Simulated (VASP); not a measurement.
# GeSe (Fm-3m) in VASP: notebook

The runs below take GeSe through single point, relaxation of cell and atoms, with PBEsol.

Program: VASP 6.6.1. These are calculated values, not measurements. Logs are shortened: lines on timing, memory, paths and dates and some standing lists are left out, and cuts for length are marked.

### 1 The crystal as given

It takes space group Fm-3m (No. 225, cubic). Conventional cell: a = 5.561 Å, b = 5.561 Å, c = 5.561 Å, α = 90.00°, β = 90.00°, γ = 90.00°. Around Ge (site symmetry m-3m) lie 6 Se at 2.78 Å. Se (site symmetry m-3m) is surrounded by 6 Ge at 2.78 Å.

The cell was built by a generator and needn't be a form met in nature.

### 2 Single point, PBEsol

The input, INCAR:

```
SYSTEM = GeSe
  PREC = Accurate
  ENCUT = 520
  EDIFF = 1E-6
  ISMEAR = 0
  SIGMA = 0.01
  LREAL = .FALSE.
  LASPH = .TRUE.
  NELM = 80
  ALGO = Normal
  ISIF = 2
  LWAVE = .FALSE.
  LCHARG = .TRUE.
  GGA = PS
  LELF = .TRUE.
  LVHAR = .TRUE.
  NBANDS = 17
```

The input, KPOINTS:

```
regular mesh
0
G
  12 12 12
  0 0 0
```

The input, POSCAR:

```
GeSe
1.0
    0.0000000000      2.7805553106      2.7805553106
    2.7805553106      0.0000000000      2.7805553106
    2.7805553106      2.7805553106      0.0000000000
Ge Se
1 1
Direct
    0.0000000000      0.0000000000      0.0000000000
    0.5000000000      0.5000000000      0.5000000000
```

Potentials or basis: VASP PAW PBE potentials, release 64 (Ge_d, Se).

On the command line:

```sh
$ cat potpaw_PBE.64/Ge_d/POTCAR potpaw_PBE.64/Se/POTCAR > POTCAR
$ mpirun -np 1 vasp_std > vasp.out
```

OUTCAR:

```text
SYSTEM = GeSe
   PREC = Accurate
   ENCUT = 520
   EDIFF = 1E-6
   ISMEAR = 0
   LREAL = .FALSE.
   LASPH = .TRUE.
   NELM = 80
   ISIF = 2
   GGA = PS

 ion  position               nearest neighbor table
   1  0.000  0.000  0.000-   2 2.78   2 2.78   2 2.78   2 2.78   2 2.78   2 2.78
   2  0.500  0.500  0.500-   1 2.78   1 2.78   1 2.78   1 2.78   1 2.78   1 2.78

  LATTYP: Found a face centered cubic cell.
 ALAT       =     5.5611106212

  Lattice vectors:

 A1 = (   0.0000000000,   2.7805553106,   2.7805553106)
 A2 = (   2.7805553106,   0.0000000000,   2.7805553106)
 A3 = (   2.7805553106,   2.7805553106,   0.0000000000)

Analysis of symmetry for initial positions (statically):
=====================================================================
 Subroutine PRICEL returns:
 Original cell was already a primitive cell.

 Routine SETGRP: Setting up the symmetry group for a
 face centered cubic supercell.

 Subroutine GETGRP returns: Found 48 space group operations
 (whereof 48 operations were pure point group operations)
 out of a pool of 48 trial point group operations.

The static configuration has the point symmetry O_h .

Analysis of symmetry for dynamics (positions and initial velocities):
=====================================================================
 Subroutine PRICEL returns:
 Original cell was already a primitive cell.

 Routine SETGRP: Setting up the symmetry group for a
 face centered cubic supercell.

 Subroutine GETGRP returns: Found 48 space group operations
 (whereof 48 operations were pure point group operations)
 out of a pool of 48 trial point group operations.

The dynamic configuration has the point symmetry O_h .

 Subroutine INISYM returns: Found 48 space group operations
 (whereof 48 operations are pure point group operations),
 and found     1 'primitive' translations

----------------------------------------------------------------------------------------

                                     Primitive cell

  volume of cell :      42.9957

  direct lattice vectors                    reciprocal lattice vectors
     0.000000000  2.780555311  2.780555311    -0.179820196  0.179820196  0.179820196
     2.780555311  0.000000000  2.780555311     0.179820196 -0.179820196  0.179820196
     2.780555311  2.780555311  0.000000000     0.179820196  0.179820196 -0.179820196

  length of vectors
     3.932299031  3.932299031  3.932299031     0.311457715  0.311457715  0.311457715

  position of ions in fractional coordinates (direct lattice)
     0.000000000  0.000000000  0.000000000
     0.500000000  0.500000000  0.500000000

[... 73 lines left out ...]
   LASPH  =      T    aspherical Exc in radial PAW
   ENCUT  =  520.0 eV  38.22 Ry    6.18 a.u.   7.31  7.31  7.31*2*pi/ulx,y,z
   NELM   =     80;   NELMIN=  2; NELMDL= -5     # of ELM steps
   EDIFF  = 0.1E-05   stopping-criterion for ELM
   LREAL  =      F    real-space projection
   EDIFFG = 0.1E-04   stopping-criterion for IOM
   NSW    =      0    number of steps for IOM
   IBRION =     -1    ionic relax: 0-MD 1-quasi-New 2-CG
   NFREE  =      0    steps in history (QN), initial steepest desc. (CG)
   ISIF   =      2    stress and relaxation
   ISYM   =      2    0-nonsym 1-usesym 2-fastsym
   POTIM  = 0.5000    time-step for ionic-motion
   TEBEG  =    0.0;   TEEND  =   0.0 temperature during run
   PSTRESS=    0.0 pullay stress
   NELECT =      20.0000    total number of electrons
   NUPDOWN=      -1.0000    fix difference up-down
   EMIN   =  10.00;   EMAX   =-10.00  energy-range for DOS
   EFERMI =   0.00;   METHOD = LEGACY
   ISMEAR =     0;   SIGMA  =   0.01  broadening in eV -4-tet -1-fermi 0-gaus
   EFERMI_NEDOS =   21; number of points for ismear=-14 and -15
   IALGO  =     38    algorithm
   IMIX   =      4    mixing-type and parameters
     AMIX     =   0.40;   BMIX     =  1.00
     AMIX_MAG =   1.60;   BMIX_MAG =  1.00
  volume/ion in A,a.u.               =      21.50       145.07
  Fermi-wavevector in a.u.,A,eV,Ry     =   1.268460  2.397041 21.891633  1.608990
  Thomas-Fermi vector in A             =   2.401553
   LORBIT       =      0    0 simple, 1 ext, 2 COOP (PROOUT), +10 PAW based schemes
   GGA     = PS    functional components
   LHFCALC =     F    Hartree Fock is set to
   AEXX    =    0.0000 exact exchange contribution
   IVDW    =     0    specifies the selected vdW correction
   LEPSILON=     F    determine dielectric tensor
   LRPA    =     F    only Hartree local field effects (RPA)
 non-spin polarized calculation
 Gauss-broadening in eV      SIGMA  =   0.01
  energy-cutoff  :      520.00
  volume of cell :       43.00
 maximum number of plane-waves:      1185
 NGX is ok and might be reduce to    30
   NGX = 15   NGY = 15   NGZ = 15

 number of electron      20.0000002 magnetization

 Free energy of the ion-electron system (eV)
  ---------------------------------------------------
  ext. energy  EPLUGINS =         0.00000000
  ---------------------------------------------------
  free energy    TOTEN  =        -9.26641826 eV

  energy without entropy =       -9.26641826  energy(sigma->0) =       -9.26641826

 E-fermi :   5.5275     XC(G=0): -10.4542

 val. band max:        5.3996308471   @ k =   0.5000   0.0000   0.0000
 cond. band min:       5.7038921762   @ k =   0.5000   0.0000   0.0000
 fundamental gap:      0.3042613291
 Fermi energy:         5.5275319014

 k-point     1 :       0.0000    0.0000    0.0000
  band No.  band energies     occupation
      1     -19.6029      2.00000
      2     -19.6029      2.00000
      3     -19.5989      2.00000
      4     -19.5989      2.00000
      5     -19.5989      2.00000
      6      -9.7271      2.00000
[... 457 lines left out ...]
      4     -19.5943      2.00000
      5     -19.5933      2.00000
      6      -8.0331      2.00000
[... 9 lines left out ...]
     16      15.4358      0.00000
     17      18.4846      0.00000

 [... further k-points ...]
[... 5 lines left out ...]
  --------------------------------------------------------------------------------------
  -------------------------------------------------------------------------------------
  Total        0.0412294      0.0412294      0.0412294      0.0000000      0.0000000     -0.0000000
  in kB        1.5363602      1.5363602      1.5363602      0.0000000      0.0000000     -0.0000000
  external PRESSURE =       1.5363602 kB  Pullay stress =       0.0000000 kB

 VOLUME and BASIS-vectors are now :
 -----------------------------------------------------------------------------
  energy-cutoff  :      520.00
  volume of cell :       43.00
      direct lattice vectors                 reciprocal lattice vectors
     0.000000000  2.780555311  2.780555311    -0.179820196  0.179820196  0.179820196
     2.780555311  0.000000000  2.780555311     0.179820196 -0.179820196  0.179820196
     2.780555311  2.780555311  0.000000000     0.179820196  0.179820196 -0.179820196

 POSITION                                       TOTAL-FORCE (eV/Angst)
 -----------------------------------------------------------------------------------
      0.00000      0.00000      0.00000         0.000000     -0.000000      0.000000
      2.78056      2.78056      2.78056        -0.000000      0.000000     -0.000000
 -----------------------------------------------------------------------------------
    total drift:                               -0.000000      0.000000      0.000000

  FREE ENERGIE OF THE ION-ELECTRON SYSTEM (eV)
  ---------------------------------------------------
  free  energy   TOTEN  =        -9.2664182645 eV

  energy  without entropy=       -9.2664182645  energy(sigma->0) =       -9.26641826
```

OSZICAR:

```text
N       E                     dE             d eps       ncg     rms          rms(c)
DAV:   1     0.116716264350E+03    0.11672E+03   -0.10055E+04  2673   0.251E+03
DAV:   2     0.447058430072E+01   -0.11225E+03   -0.10826E+03  2704   0.458E+02
DAV:   3    -0.899619666378E+01   -0.13467E+02   -0.13375E+02  2843   0.992E+01
DAV:   4    -0.933958011020E+01   -0.34338E+00   -0.34312E+00  3043   0.159E+01
DAV:   5    -0.934390598211E+01   -0.43259E-02   -0.43255E-02  3041   0.211E+00    0.323E+00
DAV:   6    -0.926843963004E+01    0.75466E-01   -0.18007E-01  3739   0.331E+00    0.197E+00
DAV:   7    -0.926634353167E+01    0.20961E-02   -0.32751E-02  3021   0.906E-01    0.826E-01
DAV:   8    -0.926643921728E+01   -0.95686E-04   -0.36388E-03  3247   0.692E-01    0.586E-02
DAV:   9    -0.926641377482E+01    0.25442E-04   -0.44371E-04  3595   0.254E-01    0.365E-02
DAV:  10    -0.926641827413E+01   -0.44993E-05   -0.42548E-05  2982   0.429E-02    0.674E-03
DAV:  11    -0.926641826446E+01    0.96684E-08   -0.68972E-06  3339   0.347E-02
   1 F= -.92664183E+01 E0= -.92664183E+01  d E =-.117787E-75
```

stdout:

```text
POSCAR found type information on POSCAR GeSe
 POSCAR found :  2 types and       2 ions
 scaLAPACK will be used
 -----------------------------------------------------------------------------
|                                                                             |
|                                                                             |
|     You enforced a specific xc type in the INCAR file but a different       |
|     I HOPE YOU KNOW WHAT YOU ARE DOING!                                     |
|                                                                             |
 -----------------------------------------------------------------------------

 LDA part: xc-table for (Slater+PW92), standard interpolation
 POSCAR, INCAR and KPOINTS ok, starting setup
 FFT: planning ... GRIDC
 FFT: planning ... GRID_SOFT
 FFT: planning ... GRID
 WAVECAR not read
 entering main loop
```

It took 23 s on 1 thread of Intel Xeon 6975P-C (Granite Rapids), shared host; peak memory 0.2 GiB.

Results:

| Quantity | Value |
| --- | --- |
| Free energy | -9.2664 eV |
| Pressure | 0.2 GPa |
| Band gap on the k mesh | 0.30 eV, direct |

Caveat: the PAW data sets were made with another functional, which shifts forces and pressure a little. A k mesh can miss the band edges.

### 3 Relaxation of cell and atoms, PBEsol

This run uses another cell than the first one, of 22.15 Å³/atom, 1.030 times its volume.

The input, INCAR:

```
PREC = Accurate ; ENCUT = 600
EDIFF = 1E-6 ; ISMEAR = 0
SIGMA = 0.01 ; LREAL = F
LASPH = T ; NELM = 60
ALGO = Normal ; ISIF = 3
LWAVE = F ; LCHARG = F
GGA = PS ; IBRION = 2
NSW = 100 ; EDIFFG = -0.005
```

The input, KPOINTS:

```
regular mesh
0
Gamma
  12 12 12
```

The input, POSCAR:

```
GeSe
1.0
    0.0000000000      2.8084536600      2.8084536600
    2.8084536600      0.0000000000      2.8084536600
    2.8084536600      2.8084536600      0.0000000000
Ge Se
1 1
Direct
    0.0000000000      0.0000000000      0.0000000000
    0.5000000000      0.5000000000      0.5000000000
```

Potentials or basis: VASP PAW PBE potentials, release 64 (Ge_d, Se).

On the command line:

```sh
$ cat potpaw_PBE.64/Ge_d/POTCAR potpaw_PBE.64/Se/POTCAR > POTCAR
$ mpirun -np 1 vasp_std > vasp.out
```

It took 44 s on 1 thread of Intel Xeon 6975P-C (Granite Rapids), shared host; peak memory 0.22 GiB.

It converged, with:

- Free energy: -9.2667 eV
- Relaxed volume: 21.52 Å³/atom
- Relaxed cell: a = 3.934 Å, b = 3.934 Å, c = 3.934 Å, α = 60.00°, β = 60.00°, γ = 60.00°
- Space group after relaxing (to 0.05 Å): Fm-3m (No. 225)
- Energy gained by relaxing: 3.6 meV/atom
- Ionic steps: 5
- Pressure after relaxing: 0.0 GPa
- Band gap on the k mesh: 0.30 eV, direct

The path:
```csv
step,energy change (eV),largest force (eV/Å),pressure (GPa),volume (Å³)
1,0.0000,0.0000,-1.70,44.30
2,-0.0068,0.0000,0.27,42.81
3,-0.0071,0.0000,-0.04,43.01
4,-0.0071,0.0000,0.08,42.98
5,-0.0071,0.0000,-0.03,43.04
```

Final structure:
```yaml
crystal:
  lattice:
    - [0.00000, 2.78159, 2.78159]
    - [2.78159, 0.00000, 2.78159]
    - [2.78159, 2.78159, 0.00000]
  atoms:
    - { symbol: Ge, position: [0.00000, 0.00000, 0.00000] }
    - { symbol: Se, position: [0.50000, 0.50000, 0.50000] }
```

Levels at points of the mesh, in eV from the valence-band top:
```tsv
k point	band 7	band 8	band 9	band 10	band 11	band 12	band 13	band 14
(0.00, 0.00, 0.00)	-5.31	-2.34	-2.34	-2.34	4.21	4.21	4.21	5.92
(0.50, 0.00, 0.00)	-9.66	-2.10	-2.10	0.00	0.30	0.62	0.62	9.43
(0.50, 0.50, 0.00)	-7.31	-6.61	-4.29	-4.29	2.62	5.85	5.85	7.22
```

Caveat: the PAW data sets were made with another functional, which shifts forces and pressure a little. A k mesh can miss the band edges.
